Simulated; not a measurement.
**Cr3Os: one geometry, two states**

Aim: solve Cr3Os (a borrowed structure type, volume estimated) from each of its saved states, at one geometry and mesh, and see which is lowest and how they differ.

Method: DFT, r2SCAN, with U = 7.66 eV and J = 0.97 eV on Cr d, U = 2.69 eV and J = 0.64 eV on Os d, plane waves, PAW.

### Step 1. The system as given

The structure is cubic, space group Pm-3n (No. 223). Conventional cell: a = 4.697 Å, b = 4.697 Å, c = 4.697 Å, α = 90.00°, β = 90.00°, γ = 90.00°. Os (site symmetry m-3) is surrounded by 12 Cr at 2.63 Å. Around Cr (site symmetry -4m2) lie 2 Cr at 2.35 Å and 4 Os at 2.63 Å.

Its coordinates follow in the input file.

The states: A, Os1 up, Os2 up, Cr3 up, Cr4 up, Cr5 up, Cr6 up, Cr7 up, Cr8 up (collinear spin); B, Os1 down, Os2 up, Cr3 up, Cr4 down, Cr5 up, Cr6 down, Cr7 up, Cr8 down (collinear spin). Each run reads its own saved solution as saved_state.

### Step 2. Run from state A

Input file input.yaml:

```yaml
crystal:
  lattice:
    - [4.696775, 0.0, 0.0]
    - [0.0, 4.696775, 0.0]
    - [0.0, 0.0, 4.696775]
  atoms:
    - { symbol: Os, position: [0.0, 0.0, 0.0], spin: 2.0 }
    - { symbol: Os, position: [0.5, 0.5, 0.5], spin: 2.0 }
    - { symbol: Cr, position: [0.25, 0.0, 0.5], spin: 3.0 }
    - { symbol: Cr, position: [0.5, 0.75, 0.0], spin: 3.0 }
    - { symbol: Cr, position: [0.75, 0.0, 0.5], spin: 3.0 }
    - { symbol: Cr, position: [0.5, 0.25, 0.0], spin: 3.0 }
    - { symbol: Cr, position: [0.0, 0.5, 0.75], spin: 3.0 }
    - { symbol: Cr, position: [0.0, 0.5, 0.25], spin: 3.0 }
  symmetry: { detect: false, time_reversal: true }
kpoints:
  mp_grid: { grid: [5, 5, 5], shift: [0, 0, 0] }
magnetization:
  spin_polarized: true
scf:
  occupations: { method: fermi_dirac }
  lower_state_search: "off"
  max_iter: 200
hamiltonian:
  pseudopotentials: { kind: paw }
  xc: r2scan
  hubbard:
    projectors: all-electron-ortho-atomic
    sites:
      - { species: Cr, l: d, u: 7.66, j: 0.97 }
      - { species: Os, l: d, u: 2.69, j: 0.64 }
basis:
  ecutwfc: 500
  fft_grid_basis: typed
output:
  forces: true
  stress: true
  eigenvalues: true
  bader: true
  populations: true
  elf: true
  write_potential: true
  volumetric_format: npy
  dos:
    e_range: [-12, 8]
    de: 0.05
    projected: { site_lists: { Cr: [Cr], Os: [Os] } }
  write_density: true
checkpoint:
  read: saved_state
```

Command:

```sh
> dft run input.yaml --threads 1 --pin off --max-ram 2560MiB --backend cpu --events-out ev --progress --plain --runs-dir out
```

The log of the run (excerpt; [...] marks lines left out):

```text
Warning: RAYON_NUM_THREADS=1 ignored (pool sized by the plan → 1); use --threads N
Os: projections on atomic orbitals take those of the free atom [Kr 4d10 4f14] 5s2 5p6 5d6 6s2, of charge +0.00 (hamiltonian.pseudopotentials.projection_atoms); the dataset's partial waves leave at most 7.8e-5 of an orbital's norm unspanned inside its sphere
Cr: projections on atomic orbitals take those of the free atom [Ne] 3s2 3p6 3d5 4s1, of charge +0.00 (hamiltonian.pseudopotentials.projection_atoms); the dataset's partial waves leave at most 7.0e-7 of an orbital's norm unspanned inside its sphere
[...]
Pseudopotentials: kind: paw
Pseudopotential: Os, paw, valence charge 16, recommended cutoff 500 eV (meta_gga), Os.paw
Pseudopotential: Cr, paw, valence charge 14, recommended cutoff 500 eV (meta_gga), Cr.paw
Functional definition: r2SCAN
[...]
Crystal: 8 atoms, lattice volume = 103.609 Å³
Basis set: ecut = 500 eV, 2601 PW (Γ), exchange–correlation on 144×144×144 points (64 copies of the dense FFT grid, shifted against one another)
Bands: 83, of which v1, the nominal top of the filled ones, is band 58 counted from 1 (57 counted from 0)
Symmetry: 1 space group operations
k-points: 63 of 125 (time reversal used)
[...]
Starting moments: Σ|m| = 22 μB on 8 of 8 sites; this step starts from the density that it was given
[...]
--- Forces (eV/Å), atoms counted from 1 ---
  atom   1  Os    -0.00000000     0.00000001     0.00000000
  atom   2  Os    -0.00000001     0.00000001     0.00000001
  atom   3  Cr     0.00000131     0.08504585     0.08503500
  atom   4  Cr     0.13432817    -0.04395846     0.04682865
  atom   5  Cr    -0.00000128    -0.08504586    -0.08503504
  atom   6  Cr    -0.13432818     0.04395845    -0.04682861
  atom   7  Cr     0.13433950    -0.04681180     0.04395900
  atom   8  Cr    -0.13433948     0.04681178    -0.04395902
[...]
--- Stress (GPa, compression-positive) ---
       60.234712      -0.234282       0.234247
       -0.235351      60.256185      -0.951363
        0.235319      -0.951372      60.256219
  P = ⅓ Tr σ = 60.2490 GPa (602.490 kbar)
--- Band table (eV; the first three rows and the last of 126) ---
[...]
Occupation matrices written to <dir>
--- Löwdin populations: 8 sites ---
  site symbol       q [e]    m [muB]
     0     Os     16.3528     0.4522
     1     Os     16.3528     0.4522
     2     Cr     13.7626     0.9611
     3     Cr     13.7552     0.9622
     4     Cr     13.7626     0.9611
     5     Cr     13.7552     0.9622
     6     Cr     13.7552     0.9622
     7     Cr     13.7552     0.9622
  spilling = 0.006452 (of n_electrons = 116.000000)
--- Bader charges: 8 sites ---
  site symbol  charge [e]  shift [e]    m [muB]
     0     Os     -1.5328     0.0029     0.4467
     1     Os     -1.5328     0.0029     0.4467
     2     Cr      0.5105     0.0010     0.9579
     3     Cr      0.5112     0.0009     0.9575
     4     Cr      0.5105     0.0010     0.9580
     5     Cr      0.5112     0.0009     0.9575
     6     Cr      0.5112     0.0009     0.9575
     7     Cr      0.5112     0.0009     0.9575
  estimated error of the sums over rays = 6.0e-4 e
```

Run time: 16 min. Hardware: 1 thread of an x86-64 CPU, shared host; peak memory 1.5 GiB.

### Step 3. State A: levels and charges

Counts of states in windows (eV from the Fermi level; tetrahedra), total and projected:

| from | to | total | up | down | Cr s | Cr d | Os d |
| --- | --- | --- | --- | --- | --- | --- | --- |
| -8.0 | -7.0 | 3.22 | 2.68 | 0.54 | 0.72 | 1.74 | 0.37 |
| -7.0 | -6.0 | 7.79 | 4.91 | 2.88 | 0.74 | 5.46 | 0.96 |
| -6.0 | -5.0 | 9.70 | 5.48 | 4.22 | 0.45 | 7.74 | 1.21 |
| -5.0 | -4.0 | 8.41 | 3.94 | 4.47 | 0.35 | 6.51 | 1.27 |
| -4.0 | -3.0 | 7.23 | 3.42 | 3.81 | 0.44 | 3.85 | 2.70 |
| -3.0 | -2.0 | 7.06 | 3.84 | 3.23 | 0.58 | 2.29 | 3.86 |
| -2.0 | -1.0 | 4.97 | 2.92 | 2.05 | 0.62 | 1.22 | 2.82 |
| -1.0 | 0.0 | 3.09 | 1.87 | 1.22 | 0.37 | 0.78 | 1.64 |
| 0.0 | 1.0 | 3.50 | 1.68 | 1.83 | 0.41 | 0.94 | 1.74 |
| 1.0 | 2.0 | 3.09 | 1.29 | 1.80 | 0.60 | 0.84 | 1.06 |
| 2.0 | 3.0 | 2.32 | 1.17 | 1.15 | 0.52 | 0.81 | 0.37 |
| 3.0 | 4.0 | 3.26 | 1.51 | 1.75 | 0.48 | 1.58 | 0.29 |
| 4.0 | 5.0 | 3.64 | 1.56 | 2.08 | 0.26 | 2.57 | 0.20 |

Gathered by element (positive charge: electrons given up):

| element | atoms | Bader charge (e) | Bader volume (Å³) | Löwdin charge (e) | Bader moment, size (μB) |
| --- | --- | --- | --- | --- | --- |
| Os | 2 | -1.53 | 19.8 | -0.36 | 0.45 |
| Cr | 6 | +0.51 | 10.7 | +0.24 | 0.96 |

Löwdin charges rest on a small set of atomic orbitals that misses 0.6 % of the electrons, so they need not add up to the cell's charge and can differ from Bader's even in sign.

Occupation eigenvalues of the Hubbard shells (the six least like closed shells):

| atom | shell | spin | eigenvalues |
| --- | --- | --- | --- |
| Os1 | d | up | 0.55 0.77 0.85 0.90 0.91 |
| Os1 | d | down | 0.48 0.53 0.80 0.85 0.87 |
| Os2 | d | up | 0.55 0.77 0.85 0.90 0.91 |
| Os2 | d | down | 0.48 0.53 0.80 0.85 0.87 |
| Cr4 | d | up | 0.06 0.07 0.93 0.95 0.98 |
| Cr4 | d | down | 0.06 0.07 0.07 0.89 0.92 |
| Cr6 | d | up | 0.06 0.07 0.93 0.95 0.98 |
| Cr6 | d | down | 0.06 0.07 0.07 0.89 0.92 |
| Cr7 | d | up | 0.06 0.07 0.93 0.95 0.98 |
| Cr7 | d | down | 0.06 0.07 0.07 0.89 0.92 |
| Cr8 | d | up | 0.06 0.07 0.93 0.95 0.98 |
| Cr8 | d | down | 0.06 0.07 0.07 0.89 0.92 |

The main site moments: Os1 up, Os2 up, Cr3 up, Cr4 up, Cr5 up, Cr6 up, Cr7 up, Cr8 up.

### Step 4. State B: the run

Edit input.yaml of step 2 so:

```diff
@@ -7,12 +7,22 @@
     - { symbol: Os, position: [0.0, 0.0, 0.0], spin: 2.0 }
-    - { symbol: Os, position: [0.5, 0.5, 0.5], spin: 2.0 }
+    - { symbol: Os, position: [0.5, 0.5, 0.5], spin: -2.0 }
     - { symbol: Cr, position: [0.25, 0.0, 0.5], spin: 3.0 }
-    - { symbol: Cr, position: [0.5, 0.75, 0.0], spin: 3.0 }
+    - { symbol: Cr, position: [0.5, 0.75, 0.0], spin: -3.0 }
     - { symbol: Cr, position: [0.75, 0.0, 0.5], spin: 3.0 }
-    - { symbol: Cr, position: [0.5, 0.25, 0.0], spin: 3.0 }
+    - { symbol: Cr, position: [0.5, 0.25, 0.0], spin: -3.0 }
     - { symbol: Cr, position: [0.0, 0.5, 0.75], spin: 3.0 }
-    - { symbol: Cr, position: [0.0, 0.5, 0.25], spin: 3.0 }
-  symmetry: { detect: false, time_reversal: true }
+    - { symbol: Cr, position: [0.0, 0.5, 0.25], spin: -3.0 }
 kpoints:
   mp_grid: { grid: [5, 5, 5], shift: [0, 0, 0] }
+  band_path:
+    path:
+      - [0.0, 0.0, 0.0]
+      - [0.0, 0.5, 0.0]
+      - [0.5, 0.5, 0.0]
+      - [0.0, 0.0, 0.0]
+      - [0.5, 0.5, 0.5]
+      - [0.0, 0.5, 0.0]
+      - [0.5, 0.5, 0.5]
+      - [0.5, 0.5, 0.0]
+    npoints: 8
 magnetization:
```

Command:

```sh
> dft run input.yaml --threads 1 --pin off --max-ram 2560MiB --backend cpu --events-out ev --progress --plain --runs-dir out
```

The log of the run (excerpt; [...] marks lines left out):

```text
Warning: RAYON_NUM_THREADS=1 ignored (pool sized by the plan → 1); use --threads N
Os: projections on atomic orbitals take those of the free atom [Kr 4d10 4f14] 5s2 5p6 5d6 6s2, of charge +0.00 (hamiltonian.pseudopotentials.projection_atoms); the dataset's partial waves leave at most 7.8e-5 of an orbital's norm unspanned inside its sphere
Cr: projections on atomic orbitals take those of the free atom [Ne] 3s2 3p6 3d5 4s1, of charge +0.00 (hamiltonian.pseudopotentials.projection_atoms); the dataset's partial waves leave at most 7.0e-7 of an orbital's norm unspanned inside its sphere
[...]
[... 4 set-up lines as earlier in the session ...]
[...]
Crystal: 8 atoms, lattice volume = 103.609 Å³
[...]
        0.000000       0.000000      54.883754
  P = ⅓ Tr σ = 65.2881 GPa (652.881 kbar)
--- Band table (eV; the first three rows and the last of 54) ---
[...]
Occupation matrices written to <dir>
--- Löwdin populations: 8 sites ---
  site symbol       q [e]    m [muB]
     0     Os     16.3746    -0.5298
     1     Os     16.3746     0.5298
     2     Cr     13.7343     4.5422
     3     Cr     13.7343    -4.5422
     4     Cr     13.7343     4.5422
     5     Cr     13.7343    -4.5422
     6     Cr     13.7709     4.5248
     7     Cr     13.7709    -4.5248
  spilling = 0.006652 (of n_electrons = 116.000000)
--- Bader charges: 8 sites ---
  site symbol  charge [e]  shift [e]    m [muB]
     0     Os     -1.5568     0.0020    -0.5093
     1     Os     -1.5568     0.0020     0.5093
     2     Cr      0.5386     0.0007     4.2259
     3     Cr      0.5386     0.0007    -4.2259
     4     Cr      0.5386     0.0007     4.2259
     5     Cr      0.5387     0.0007    -4.2259
     6     Cr      0.4796     0.0007     4.1321
     7     Cr      0.4795     0.0007    -4.1321
  estimated error of the sums over rays = 8.6e-4 e
```

It took 3.6 min on 1 thread of an x86-64 CPU, shared host; peak memory 1.4 GiB.

### Step 5. State B: levels and charges

States per cell by energy window, from dos.tsv and pdos.tsv (tetrahedra; eV from the Fermi level):

| from | to | total | up | down | Cr s | Cr d | Os d |
| --- | --- | --- | --- | --- | --- | --- | --- |
| -8.0 | -7.0 | 3.12 | 1.56 | 1.56 | 0.66 | 1.81 | 0.27 |
| -7.0 | -6.0 | 8.92 | 4.46 | 4.46 | 0.76 | 6.28 | 1.26 |
| -6.0 | -5.0 | 7.88 | 3.94 | 3.94 | 0.39 | 5.79 | 1.40 |
| -5.0 | -4.0 | 8.56 | 4.29 | 4.29 | 0.44 | 6.45 | 1.41 |
| -4.0 | -3.0 | 7.31 | 3.66 | 3.66 | 0.57 | 3.98 | 2.45 |
| -3.0 | -2.0 | 7.55 | 3.78 | 3.78 | 0.49 | 2.94 | 3.79 |
| -2.0 | -1.0 | 5.35 | 2.68 | 2.68 | 0.41 | 1.64 | 2.95 |
| -1.0 | 0.0 | 2.84 | 1.42 | 1.42 | 0.39 | 0.83 | 1.37 |
| 0.0 | 1.0 | 3.86 | 1.93 | 1.93 | 0.45 | 1.00 | 1.95 |
| 1.0 | 2.0 | 2.85 | 1.43 | 1.43 | 0.60 | 0.76 | 0.88 |
| 2.0 | 3.0 | 2.59 | 1.29 | 1.29 | 0.60 | 0.92 | 0.32 |
| 3.0 | 4.0 | 3.16 | 1.58 | 1.58 | 0.47 | 1.65 | 0.25 |
| 4.0 | 5.0 | 3.35 | 1.67 | 1.67 | 0.25 | 2.28 | 0.17 |

By element, from the tables in the log (a charge is positive for electrons lost):

| element | atoms | Bader charge (e) | Bader volume (Å³) | Löwdin charge (e) | Bader moment, size (μB) |
| --- | --- | --- | --- | --- | --- |
| Os | 2 | -1.56 | 19.9 | -0.37 | 0.51 |
| Cr | 6 | +0.48 to +0.54 | 10.6 to 10.7 | +0.23 to +0.26 | 4.13 to 4.23 |

The Löwdin projection spills 0.7 % of the electrons and depends on the orbitals chosen; where it disagrees with Bader's partition, neither is an observable.

Occupation eigenvalues of the Hubbard shells (the six least like closed shells):

| atom | shell | spin | eigenvalues |
| --- | --- | --- | --- |
| Cr3 | d | up | 0.91 0.93 0.94 0.95 0.96 |
| Cr3 | d | down | 0.04 0.05 0.06 0.07 0.07 |
| Cr4 | d | up | 0.04 0.05 0.06 0.07 0.07 |
| Cr4 | d | down | 0.91 0.93 0.94 0.95 0.96 |
| Cr5 | d | up | 0.91 0.93 0.94 0.95 0.96 |
| Cr5 | d | down | 0.04 0.05 0.06 0.07 0.07 |
| Cr6 | d | up | 0.04 0.05 0.06 0.07 0.07 |
| Cr6 | d | down | 0.91 0.93 0.94 0.95 0.96 |
| Cr7 | d | up | 0.93 0.93 0.95 0.96 0.97 |
| Cr7 | d | down | 0.05 0.05 0.06 0.06 0.07 |
| Cr8 | d | up | 0.05 0.05 0.06 0.06 0.07 |
| Cr8 | d | down | 0.93 0.93 0.95 0.96 0.97 |

The main site moments: Os1 down, Os2 up, Cr3 up, Cr4 down, Cr5 up, Cr6 down, Cr7 up, Cr8 down.

### Step 6. Results

| state | free energy (meV/atom) | largest site moment (μB) | size of the net moment (μB/cell) | gap (eV) | pressure (GPa) | largest force (eV/Å) | SCF cycles |
| --- | --- | --- | --- | --- | --- | --- | --- |
| A | 39.3 | 0.96 | 6.64 | metal | 60.2 | 0.15 | 45 |
| B | 0.0 | 4.23 | 0.00 | metal | 65.3 | 0.26 | 17 |

**Reading.** State B lies lowest, 39.3 meV per atom under state A. At the same volume their pressures differ by 5.0 GPa, the state with the larger moments having the higher pressure, so it wants the larger volume, as magnetism tends to expand a lattice. Every run converged, so convergence alone does not show that a state is the lowest.

Caveats: atoms or cell far from equilibrium.
